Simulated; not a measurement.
# Thickness series of a Cu/BN/Cu junction, part 4 of 6

How fast does the current through Cu/BN/Cu fall with each added layer? Both electrodes are Cu fcc(111); the barrier is BN zinc blende(111) (whole bilayers). In the first transport cell, after relaxation, the nearest pair of electrode and barrier is Cu–N at 1.99 Å, along the normal, at the lower face and Cu–B at 2.50 Å, at a slant, at the upper one. All share a net of side 2.567 Å, which strains the lower electrode by +0.0 % and the barrier by +0.0 %, against typed lattice constants near PBE's. The first steps treat the bulk electrodes alone.

PBE DFT, plane waves, PAW files (the session's first sound run).

So far, transmission at the Fermi level (a spin, zone mean): step 4 (T(E) of the junction) 0.0267.

## 5. Conductance, atomic planes in the barrier 4, gap between the electrodes 6.59 Å

Level of this step: PBE DFT, plane waves, PAW files; ballistic transmission by layer matching between semi-infinite leads.

System of this step: Cu/BN/Cu. The cell holds 20 atoms: 16 Cu, 2 N and 2 B. Its edges and angles: a = 2.567 Å, b = 2.567 Å, c = 49.915 Å, α = 90.0°, β = 90.0°, γ = 120.0°. Regions: left electrode, 8 atoms (8 Cu); barrier, 4 atoms (2 N and 2 B); right electrode, 8 atoms (8 Cu). Vacuum lies along c.

The conductance needs T(E) within ten thermal energies of the Fermi level, on steps under 1.5 kT, and a finer mesh (36×36), since the current can rest on few wavevectors.

File input.yaml:

```yaml
crystal:
  lattice:
    - [2.567, 0.0, 0.0]
    - [-1.2835, 2.2230872115, 0.0]
    - [0.0, 0.0, 49.9149525818]
  atoms:
    - { symbol: Cu, position: [0.66666667, 0.33333333, 0.1402385385] }
    - { symbol: Cu, position: [0.0, 0.0, 0.1822024717] }
    - { symbol: Cu, position: [0.33333333, 0.66666667, 0.2241664049] }
    - { symbol: Cu, position: [0.66666667, 0.33333333, 0.2661303381] }
    - { symbol: Cu, position: [0.0, 0.0, 0.3080942714] }
    - { symbol: Cu, position: [0.33333333, 0.66666667, 0.3500582046] }
    - { symbol: Cu, position: [0.66666667, 0.33333333, 0.3920221378] }
    - { symbol: Cu, position: [0.0, 0.0, 0.4334328726] }
    - { symbol: "N", position: [0.0, 0.0, 0.4733542932] }
    - { symbol: B, position: [0.33333333, 0.66666667, 0.4821677304] }
    - { symbol: "N", position: [0.33333333, 0.66666667, 0.5151971869] }
    - { symbol: B, position: [0.66666667, 0.33333333, 0.5250938158] }
    - { symbol: Cu, position: [0.0, 0.0, 0.5654084315] }
    - { symbol: Cu, position: [0.33333333, 0.66666667, 0.6079778622] }
    - { symbol: Cu, position: [0.66666667, 0.33333333, 0.6499417954] }
    - { symbol: Cu, position: [0.0, 0.0, 0.6919057286] }
    - { symbol: Cu, position: [0.33333333, 0.66666667, 0.7338696619] }
    - { symbol: Cu, position: [0.66666667, 0.33333333, 0.7758335951] }
    - { symbol: Cu, position: [0.0, 0.0, 0.8177975283] }
    - { symbol: Cu, position: [0.33333333, 0.66666667, 0.8597614615] }
kpoints:
  mp_grid: { grid: [12, 12, 1] }
scf:
  occupations: { method: fermi_dirac, width: 0.1 }
  max_iter: 150
hamiltonian:
  xc: pbe
output:
  transmission:
    kmesh: [36, 36]
    e_range: [-0.26, 0.27]
    de: 0.0375
    leads: [[3, 4], [16, 17]]
```

Launch:

```console
> dft run input.yaml --threads 4 --pin off --max-ram 12288MiB --backend cpu --events-out ev --progress --plain --runs-dir out
```

Numbers of over 12 decimals in the logs are rounded to 6 here.

Output:

```text
[...]
Crystal: 20 atoms, lattice volume = 284.848 Å³
Basis set: ecut = 420 eV, 5717 PW (Γ)
Bands: 192, of which v1, the nominal top of the filled ones, is band 160 counted from 1 (159 counted from 0)
Symmetry: 6 space group operations
[...]
k-points: 19 of 144 (time reversal used)
[...]
SCF iter   1: F=—  HF=-107084.420248 eV  |F-HF|=—  |Δ(HF+E_count)|=         —  Δρ=1.05e-2  dr2=2.16e1  ethr=1.77e-3  ⟨swp⟩=6.0  Hψ=13481  notcnv=0  defer=259
[...]
SCF iter  11: F=-107084.276645 eV  HF=-107084.276645 eV  |F-HF|=2.40e-8  |Δ(HF+E_count)|=   6.45e-9  Δρ=2.46e-6  dr2=3.67e-8  ethr=3.13e-11  ⟨swp⟩=11.3  Hψ=14683  notcnv=0
SCF 1 converged in 11 iterations: F = -107084.276645 eV  dr2 = 3.67e-8
[...]
transmission: 426 of 4191 steps passed
transmission: 839 of 4191 steps passed
[...]
transmission: 4191 of 4191 steps passed
SCF converged after 11 iterations
Free energy (F): -107084.276645 eV
[...]
Internal energy: -107084.081012 eV  (E = F + TS)
E sigma→0 (E₀):  -107084.178829 eV
Entropy (-TS):   -0.195633 eV (-9.782 meV/atom)
Fermi energy:    10.935907 eV
[...]
--- Band table (eV; the first three rows and the last of 19) ---
  k-point 0: bands = [... 156 lower, 9.2671, 9.2671, 9.2968, 9.2968, 9.3515, 9.3515, 9.3857, 9.3857, ... 28 higher]
  k-point 1: bands = [... 156 lower, 9.2656, 9.3014, 9.3551, 9.3562, 9.3897, 9.4538, 9.5983, 9.7143, ... 28 higher]
  k-point 2: bands = [... 156 lower, 9.3113, 9.3583, 9.3625, 9.4002, 9.4915, 9.5742, 9.8263, 10.1469, ... 28 higher]
  k-point 18: bands = [... 156 lower, 14.2260, 14.2284, 14.2680, 14.3555, 14.3591, 14.3612, 14.3844, 14.5760, ... 28 higher]
--- Transmission ---
  basis      : 55 plane waves across, 33 finite elements along
  points     : 127, standing for a mesh of 36 x 36
  filling    : by the input's occupations and mesh, since the crystals that have channels conduct as metals do. If one of these is a semiconductor, that mesh has misplaced its level
[...]
filled         : 24.1 meV under the level at which it is neutral
    channels       : 7.939815e-1 a spin
    conductance    : 1.0748e15 S/m² at 300 K; may be off by some 0.0 % by where its bands' edges are placed, 2.2 % from the k-mesh, 0.5 % from the distance to neutral
    slowest decay  : 0.0772 /Å at (0.0833, 0.0000)
[...]
filled         : 54.4 meV under the level at which it is neutral
    channels       : 7.847222e-1 a spin
[...]
slowest decay  : 0.0688 /Å at (0.3889, 0.1389)
  junction   : crystal 0 to crystal 1, 13.63 to 34.89 Å
    transmission   : 1.720664e-1 a spin
    conductance    : 2.3446e14 S/m² at 300 K (2.3540e14 on every other point, 2.3467e14 on every other energy)
    error estimate : 0.1 % from the energy spacing and 0.0 % from band edges of the leads and from resonances (wavevectors taken as independent; lower de), 3.1 % from the k-mesh, 5.0 % from the steps of its leads' Hamiltonians or their offsets (lay more layers), 5.2 % from the distance to neutral
    resistance     : 3.3326e-3 Ω µm² beyond half of each lead's own
```

It took 73 s on 4 threads of Arm Neoverse V2, shared host; peak memory 1.7 GiB.

This step gave:

```
free energy                                         : -107084.2766 eV
Fermi energy                                        : 10.94 eV
transmission at the Fermi level (a spin, zone mean) : 0.1721
channels of the lower lead                          : 0.7940
channels of the upper lead                          : 0.7847
potential step in the lower lead                    : 24.4 meV
ballistic conductance of the lower lead             : 1.07e15 S/m²
potential step in the upper lead                    : 22.9 meV
ballistic conductance of the upper lead             : 1.07e15 S/m²
junction conductance                                : 2.34e14 S/m²
error estimates by source, in the log's order       : 0.1, 0, 3.1, 5, 5.2 %
resistance-area product beyond the leads            : 0.003333 Ω um²
```

One spin. The transmission, zone mean by energy, zero at the Fermi level:

```csv
energy (eV),"transmission, zone mean"
-0.260,0.222
-0.223,0.214
-0.185,0.206
-0.147,0.198
-0.110,0.190
-0.072,0.185
-0.035,0.179
0.003,0.172
0.040,0.166
0.077,0.160
0.115,0.154
0.152,0.150
0.190,0.146
0.228,0.143
0.265,0.139
```

One spin. Table of open channels, zone mean by energy, zero at the Fermi level:

```csv
energy (eV),lower lead,upper lead
-0.260,0.780,0.789
-0.223,0.780,0.780
-0.185,0.780,0.780
-0.147,0.780,0.780
-0.110,0.785,0.780
-0.072,0.785,0.785
-0.035,0.785,0.785
0.003,0.794,0.785
0.040,0.794,0.794
0.077,0.803,0.799
0.115,0.822,0.803
0.152,0.822,0.822
0.190,0.822,0.822
0.228,0.822,0.822
0.265,0.822,0.822
```

Transmission over k1 and k2. At 0.0025 eV from the Fermi level.

Values, 12 rows by 16 columns, each cell a mean:
```
0.259 0.145 0.108 0.044 0.011 0.033 0.087 0.133 0.235 0.278 0.030 0.000 0.000 0.000 0.023 0.213
0.115 0.101 0.072 0.078 0.106 0.118 0.104 0.083 0.087 0.110 0.065 0.003 0.000 0.000 0.000 0.000
0.031 0.036 0.089 0.177 0.277 0.340 0.341 0.280 0.184 0.100 0.046 0.021 0.004 0.000 0.000 0.000
0.037 0.024 0.122 0.275 0.426 0.530 0.570 0.549 0.463 0.332 0.180 0.052 0.021 0.023 0.000 0.000
0.138 0.063 0.110 0.282 0.484 0.601 0.457 0.295 0.466 0.565 0.422 0.227 0.074 0.079 0.120 0.155
0.289 0.123 0.080 0.194 0.413 0.582 0.295 0.000 0.008 0.292 0.575 0.414 0.194 0.081 0.122 0.289
0.370 0.207 0.096 0.094 0.261 0.470 0.566 0.228 0.000 0.067 0.537 0.534 0.323 0.135 0.078 0.136
0.081 0.042 0.073 0.048 0.095 0.259 0.440 0.565 0.540 0.518 0.603 0.543 0.377 0.191 0.059 0.066
0.015 0.000 0.000 0.016 0.013 0.063 0.180 0.312 0.431 0.499 0.500 0.431 0.309 0.173 0.054 0.010
0.023 0.000 0.000 0.000 0.007 0.044 0.064 0.093 0.158 0.229 0.266 0.245 0.174 0.102 0.059 0.054
0.107 0.000 0.000 0.000 0.000 0.008 0.136 0.127 0.096 0.072 0.065 0.061 0.057 0.067 0.105 0.133
0.395 0.159 0.036 0.015 0.010 0.025 0.171 0.358 0.269 0.171 0.081 0.024 0.023 0.080 0.151 0.250
```
Columns: k1 (b1) from -0.5 to 0.472; rows upwards: k2 (b2) from -0.5 to 0.472.

G = 2.3e14 S/m² (1/G = 0.00427 Ω µm²). The largest error estimate is 5.2 %, from the leads' distance from neutrality. In the worse lead the potential repeats within 24.4 meV, which the program lets pass. By hand, Landauer's formula with T at one energy: G = (e²/h) ΣT / A = 3.874e-5 S × 0.344 / 5.707 Å² = 2.3e14 S/m², with T summed over both spins. The printed value averages T over the Fermi window and is 1.0 times this.

## 6. Conductance on a fine mesh, atomic planes in the barrier 6, gap between the electrodes 8.7 Å

System of this step: Cu/BN/Cu. The cell holds 22 atoms: 16 Cu, 3 N and 3 B. Cell: a = 2.567 Å, b = 2.567 Å, c = 52.023 Å, α = 90.0°, β = 90.0°, γ = 120.0°. Regions: left electrode, 8 atoms (8 Cu); barrier, 6 atoms (3 N and 3 B); right electrode, 8 atoms (8 Cu). Vacuum lies along c.

Barrier layers are added or taken out in the middle, and the relaxed faces stay.

File input.yaml:

```yaml
crystal:
  lattice:
    - [2.567, 0.0, 0.0]
    - [-1.2835, 2.2230872115, 0.0]
    - [0.0, 0.0, 52.0230944346]
  atoms:
    - { symbol: Cu, position: [0.66666667, 0.33333333, 0.1345556253] }
    - { symbol: Cu, position: [0.0, 0.0, 0.1748190459] }
    - { symbol: Cu, position: [0.33333333, 0.66666667, 0.2150824666] }
    - { symbol: Cu, position: [0.66666667, 0.33333333, 0.2553458873] }
    - { symbol: Cu, position: [0.0, 0.0, 0.295609308] }
    - { symbol: Cu, position: [0.33333333, 0.66666667, 0.3358727287] }
    - { symbol: Cu, position: [0.66666667, 0.33333333, 0.3761361494] }
    - { symbol: Cu, position: [0.0, 0.0, 0.415868789] }
    - { symbol: "N", position: [0.0, 0.0, 0.4541724662] }
    - { symbol: B, position: [0.33333333, 0.66666667, 0.4626287548] }
    - { symbol: "N", position: [0.33333333, 0.66666667, 0.4943197523] }
    - { symbol: B, position: [0.66666667, 0.33333333, 0.503561553] }
    - { symbol: "N", position: [0.66666667, 0.33333333, 0.534945694] }
    - { symbol: B, position: [0.0, 0.0, 0.5443385304] }
    - { symbol: Cu, position: [0.33333333, 0.66666667, 0.5830194692] }
    - { symbol: Cu, position: [0.66666667, 0.33333333, 0.6238638506] }
    - { symbol: Cu, position: [0.0, 0.0, 0.6641272713] }
    - { symbol: Cu, position: [0.33333333, 0.66666667, 0.704390692] }
    - { symbol: Cu, position: [0.66666667, 0.33333333, 0.7446541127] }
    - { symbol: Cu, position: [0.0, 0.0, 0.7849175334] }
    - { symbol: Cu, position: [0.33333333, 0.66666667, 0.8251809541] }
    - { symbol: Cu, position: [0.66666667, 0.33333333, 0.8654443747] }
kpoints:
  mp_grid: { grid: [12, 12, 1] }
scf:
  occupations: { method: fermi_dirac, width: 0.1 }
  max_iter: 150
hamiltonian:
  xc: pbe
output:
  transmission:
    kmesh: [36, 36]
    e_range: [-0.26, 0.27]
    de: 0.0375
    leads: [[3, 4], [18, 19]]
```

Output:

```text
[...]
Crystal: 22 atoms, lattice volume = 296.878 Å³
Basis set: ecut = 420 eV, 5939 PW (Γ)
Bands: 197, of which v1, the nominal top of the filled ones, is band 164 counted from 1 (163 counted from 0)
Symmetry: 6 space group operations
[...]
k-points: 19 of 144 (time reversal used)
[...]
SCF iter   1: F=—  HF=-107626.631931 eV  |F-HF|=—  |Δ(HF+E_count)|=         —  Δρ=1.16e-2  dr2=2.20e1  ethr=1.77e-3  ⟨swp⟩=6.1  Hψ=13985  notcnv=0  defer=252
[...]
SCF iter  12: F=-107626.407140 eV  HF=-107626.407140 eV  |F-HF|=3.55e-8  |Δ(HF+E_count)|=   3.87e-8  Δρ=3.30e-6  dr2=4.72e-8  ethr=3.05e-11  ⟨swp⟩=11.6  Hψ=15316  notcnv=0
SCF 1 converged in 12 iterations: F = -107626.407140 eV  dr2 = 4.72e-8
[...]
transmission: 446 of 4445 steps passed
transmission: 889 of 4445 steps passed
[...]
transmission: 4445 of 4445 steps passed
SCF converged after 12 iterations
Free energy (F): -107626.407140 eV
[...]
Internal energy: -107626.207851 eV  (E = F + TS)
E sigma→0 (E₀):  -107626.307496 eV
Entropy (-TS):   -0.199289 eV (-9.059 meV/atom)
Fermi energy:    10.960139 eV
[...]
--- Band table (eV; the first three rows and the last of 19) ---
  k-point 0: bands = [... 160 lower, 9.3162, 9.3207, 9.3207, 9.3747, 9.3814, 9.3814, 9.4105, 9.4105, ... 29 higher]
  k-point 1: bands = [... 160 lower, 9.3124, 9.3252, 9.3850, 9.4146, 9.4219, 9.5833, 9.7848, 9.9396, ... 29 higher]
  k-point 2: bands = [... 160 lower, 9.3351, 9.3938, 9.4080, 9.4251, 9.6452, 9.7065, 9.8635, 10.2346, ... 29 higher]
  k-point 18: bands = [... 160 lower, 14.2518, 14.2569, 14.2936, 14.3827, 14.3858, 14.3876, 14.4089, 14.6145, ... 29 higher]
--- Transmission ---
  basis      : 55 plane waves across, 35 finite elements along
  points     : 127, standing for a mesh of 36 x 36
[...]
filled         : 28.6 meV under the level at which it is neutral
    channels       : 7.939815e-1 a spin
[...]
slowest decay  : 0.0759 /Å at (0.0833, 0.0000)
[...]
filled         : 55.4 meV under the level at which it is neutral
    channels       : 7.847222e-1 a spin
[...]
slowest decay  : 0.0691 /Å at (0.0833, 0.0000)
  junction   : crystal 0 to crystal 1, 13.63 to 36.99 Å
    transmission   : 6.350628e-2 a spin
[...]
resistance     : 1.0634e-2 Ω µm² beyond half of each lead's own
```

The job ended after 81 s (4 threads; peak memory 1.8 GiB; 5.2 min of CPU time).

Numbers from this step:

```yaml
free_energy: -107626.4071 eV
fermi_energy: 10.96 eV
transmission_at_the_fermi_level_a_spin_zone_mean: 0.06351
potential_step_in_the_lower_lead: 25 meV
potential_step_in_the_upper_lead: 23.1 meV
junction_conductance: 8.65e13 S/m²
error_estimates_by_source_in_the_log_s_order: 0.1, 0, 5.2, 6.4, 7.2 %
resistance_area_product_beyond_the_leads: 0.01063 Ω um²
```

One spin. Table of transmission, zone mean by energy, zero at the Fermi level:

```csv
energy (eV),"transmission, zone mean"
-0.260,0.0910
-0.223,0.0859
-0.185,0.0812
-0.147,0.0768
-0.110,0.0728
-0.072,0.0696
-0.035,0.0665
0.003,0.0635
0.040,0.0605
0.077,0.0572
0.115,0.0537
0.152,0.0516
0.190,0.0498
0.228,0.0481
0.265,0.0461
```

One spin. The open channels, zone mean by energy, zero at the Fermi level:

```csv
energy (eV),lower lead,upper lead
-0.260,0.780,0.789
-0.223,0.780,0.780
-0.185,0.780,0.780
-0.147,0.780,0.780
-0.110,0.785,0.780
-0.072,0.785,0.785
-0.035,0.785,0.785
0.003,0.794,0.785
0.040,0.794,0.794
0.077,0.803,0.799
0.115,0.831,0.803
0.152,0.822,0.822
0.190,0.822,0.822
0.228,0.822,0.822
0.265,0.822,0.822
```

Transmission over k1 and k2. At 0.0025 eV from the Fermi level.

Ten even steps from '0' (0.000) to '9' (0.437), each cell a mean:
```
121000000000000001111000000000000001
100000000000000000000100000000000000
000000000000000000000000000000000000
000000000000000000000000000000000000
000000000111222111000000000000000000
000000001123344432211000000000000000
000000011234567766543210000000000000
000000012346789999875432100000000000
100000012357898323589764210000000000
100000001246895000014986421000000011
120000001135798000000298642100000001
111000000113579810000069853210000001
100100000011357885110179864311000000
000000000000124578987899865321000000
000000000000011235678887654321000000
000000000000000112344555432211000000
000000000000000000112222221110000000
000000000000000000000111110000000000
000000000000000000000000000000000000
100000000000000000000000000000000000
100000000000000011000000000000000001
111100000000000111111100000000000111
```
Columns: k1 (b1) from -0.5 to 0.472; rows upwards: k2 (b2) from -0.5 to 0.472.

G = 8.6e13 S/m² (1/G = 0.0116 Ω µm²), 0.37 times the step before of this kind. The largest error estimate is 7.2 %, from the leads' distance from neutrality. In the worse lead the potential repeats within 25 meV, which the program lets pass, though it still puts 6.4 % of error on the junction's conductance through them.

## 7. Conductance on a fine mesh, 24 atoms

System of this step: Cu/BN/Cu. The cell holds 24 atoms: 16 Cu, 4 N and 4 B. Its edges and angles: a = 2.567 Å, b = 2.567 Å, c = 54.131 Å, α = 90.0°, β = 90.0°, γ = 120.0°. Regions: left electrode, 8 atoms (8 Cu); barrier, 8 atoms (4 N and 4 B); right electrode, 8 atoms (8 Cu). Vacuum lies along c.

Barrier layers are added or taken out in the middle, and the relaxed faces stay.

File input.yaml:

```yaml
crystal:
  lattice:
    - [2.567, 0.0, 0.0]
    - [-1.2835, 2.2230872115, 0.0]
    - [0.0, 0.0, 54.1312362874]
  atoms:
    - { symbol: Cu, position: [0.66666667, 0.33333333, 0.1293153543] }
    - { symbol: Cu, position: [0.0, 0.0, 0.1680107154] }
    - { symbol: Cu, position: [0.33333333, 0.66666667, 0.2067060766] }
    - { symbol: Cu, position: [0.66666667, 0.33333333, 0.2454014377] }
    - { symbol: Cu, position: [0.0, 0.0, 0.2840967988] }
    - { symbol: Cu, position: [0.33333333, 0.66666667, 0.3227921599] }
    - { symbol: Cu, position: [0.66666667, 0.33333333, 0.3614875211] }
    - { symbol: Cu, position: [0.0, 0.0, 0.3996727724] }
    - { symbol: "N", position: [0.0, 0.0, 0.4364847124] }
    - { symbol: B, position: [0.33333333, 0.66666667, 0.4446116706] }
    - { symbol: "N", position: [0.33333333, 0.66666667, 0.4750684617] }
    - { symbol: B, position: [0.66666667, 0.33333333, 0.4839503403] }
    - { symbol: "N", position: [0.66666667, 0.33333333, 0.5139791634] }
    - { symbol: B, position: [0.0, 0.0, 0.5228953561] }
    - { symbol: "N", position: [0.0, 0.0, 0.5530572413] }
    - { symbol: B, position: [0.33333333, 0.66666667, 0.5620842735] }
    - { symbol: Cu, position: [0.66666667, 0.33333333, 0.5992587825] }
    - { symbol: Cu, position: [0.0, 0.0, 0.6385124789] }
    - { symbol: Cu, position: [0.33333333, 0.66666667, 0.6772078401] }
    - { symbol: Cu, position: [0.66666667, 0.33333333, 0.7159032012] }
    - { symbol: Cu, position: [0.0, 0.0, 0.7545985623] }
    - { symbol: Cu, position: [0.33333333, 0.66666667, 0.7932939234] }
    - { symbol: Cu, position: [0.66666667, 0.33333333, 0.8319892846] }
    - { symbol: Cu, position: [0.0, 0.0, 0.8706846457] }
kpoints:
  mp_grid: { grid: [12, 12, 1] }
scf:
  occupations: { method: fermi_dirac, width: 0.1 }
  max_iter: 150
hamiltonian:
  xc: pbe
output:
  transmission:
    kmesh: [36, 36]
    e_range: [-0.26, 0.27]
    de: 0.0375
    leads: [[3, 4], [20, 21]]
```

Output:

```text
[...]
Crystal: 24 atoms, lattice volume = 308.909 Å³
Basis set: ecut = 420 eV, 6187 PW (Γ)
Bands: 202, of which v1, the nominal top of the filled ones, is band 168 counted from 1 (167 counted from 0)
Symmetry: 6 space group operations
[...]
k-points: 19 of 144 (time reversal used)
[...]
channels       : 7.939815e-1 a spin
[...]
slowest decay  : 0.0755 /Å at (0.0833, 0.0000)
[...]
filled         : 55.6 meV under the level at which it is neutral
    channels       : 7.847222e-1 a spin
[...]
slowest decay  : 0.0690 /Å at (0.0833, 0.0000)
  junction   : crystal 0 to crystal 1, 13.63 to 39.10 Å
    transmission   : 2.548827e-2 a spin
[...]
resistance     : 2.7966e-2 Ω µm² beyond half of each lead's own
[key lines of the parts left out:]
SCF converged after 15 iterations
Free energy (F): -108168.614391 eV
Fermi energy:    10.991502 eV
```

The job ended after 96 s (4 threads; peak memory 1.9 GiB; 6.2 min of CPU time).

One spin. Transmission, zone mean against energy, zero at the Fermi level:

```csv
energy (eV),"transmission, zone mean"
-0.260,0.0390
-0.223,0.0367
-0.185,0.0345
-0.147,0.0323
-0.110,0.0302
-0.072,0.0286
-0.035,0.0271
0.003,0.0255
0.040,0.0238
0.077,0.0217
0.115,0.0194
0.152,0.0179
0.190,0.0170
0.228,0.0160
0.265,0.0150
```

G = 3.5e13 S/m² (1/G = 0.0289 Ω µm²), 0.40 times the step before of this kind. The largest error estimate is 11 %, from the leads' distance from neutrality. In the worse lead the potential repeats within 25.4 meV, which the program flags as too much for a lead, so G carries that doubt.

[end of part 4 of 6]

[Logs are printed without paths, hosts, clocks, repeated set-up lines and the standing remarks that a program may print on its own settings, such as how far it seeks lower states.]

[Hosts, paths, dates, database ids (printed as entryN), source tags and the programs' standing remarks are cut or masked in the printed files.]
